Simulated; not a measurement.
## TiSe: relaxation of cell and atoms with r2SCAN

TiSe:

```
CELL_PARAMETERS angstrom
0.00000 3.10300 3.10300
3.10300 0.00000 3.10300
3.10300 3.10300 0.00000
ATOMIC_POSITIONS crystal
Ti 0.00000 0.00000 0.00000
Se 0.25000 0.25000 0.25000
```

The cell comes from a database or a generator and needn't be the stable form of this composition.

```json
{
  "Program": "unnamed code",
  "Task": "relaxation of cell and atoms",
  "Functional": "r2SCAN",
  "Potentials or basis": "built-in PAW",
  "Cutoff": "500 eV (not typed: the program's choice for these potentials)",
  "k mesh": "8 × 8 × 8",
  "Occupations": "fermi-dirac, width 0.05 eV",
  "Spin": "no spin polarisation",
  "Target pressure (GPa)": "0"
}
```

```
Relaxed volume                         : 23.46 Å³/atom
Relaxed cell                           : a = 4.048 Å, b = 4.048 Å, c = 4.048 Å, α = 60.00°, β = 60.00°, γ = 60.00°
Space group after relaxing (to 0.05 Å) : F-43m (No. 216)
Energy gained by relaxing              : 279.0 meV/atom
Ionic steps                            : 6
Pressure after relaxing                : 0.0 GPa
Band gap on the k mesh                 : none (metal or under the smearing width)
```

The path:
| step | energy change (eV) | largest force (eV/Å) | volume (Å³) |
| --- | --- | --- | --- |
| 1 | 0.0000 | 0.0000 | 59.76 |
| 2 | -0.4682 | 0.0000 | 51.44 |
| 3 | -0.5282 | 0.0000 | 44.53 |
| 4 | -0.5596 | 0.0000 | 47.12 |
| 5 | -0.5598 | 0.0000 | 46.91 |
| 6 | -0.5580 | 0.0000 | 46.91 |

Final structure:
```cif
data_structure
_symmetry_space_group_name_H-M 'P 1'
_symmetry_Int_Tables_number 1
_cell_length_a 4.0482
_cell_length_b 4.0482
_cell_length_c 4.0482
_cell_angle_alpha 60.000
_cell_angle_beta 60.000
_cell_angle_gamma 60.000
_cell_volume 46.91
loop_
_atom_site_label
_atom_site_type_symbol
_atom_site_fract_x
_atom_site_fract_y
_atom_site_fract_z
_atom_site_occupancy
Ti1 Ti 0.00000 0.00000 0.00000 1
Se1 Se 0.25000 0.25000 0.25000 1
```

Levels at points of the mesh, in eV from the Fermi level:
```
             k point  band 10  band 11  band 12  band 13  band 14  band 15  band 16  band 17  band 18
  (0.00, 0.00, 0.00)   -15.54    -4.63    -4.63    -4.63     0.14     0.14     1.24     3.36     3.36
 (0.00, 0.00, -0.50)   -14.90    -6.20    -4.42    -4.42     0.33     0.36     0.36     1.87     1.87
(0.00, -0.50, -0.50)   -14.70    -6.23    -4.30    -4.30    -1.12     0.41     0.75     0.87     0.87
```

Wall time 34 s on 2 threads of Arm Neoverse V1 (shared host), peak memory 0.57 GiB.

Caveat: the volume moved by over 15 %; the plane-wave basis is chosen anew once the cell has moved, so the energies of steps on either side of that aren't comparable; the PAW data sets come from PBE, with cores solved anew for the run's functional, which leaves a small shift of forces and pressure.
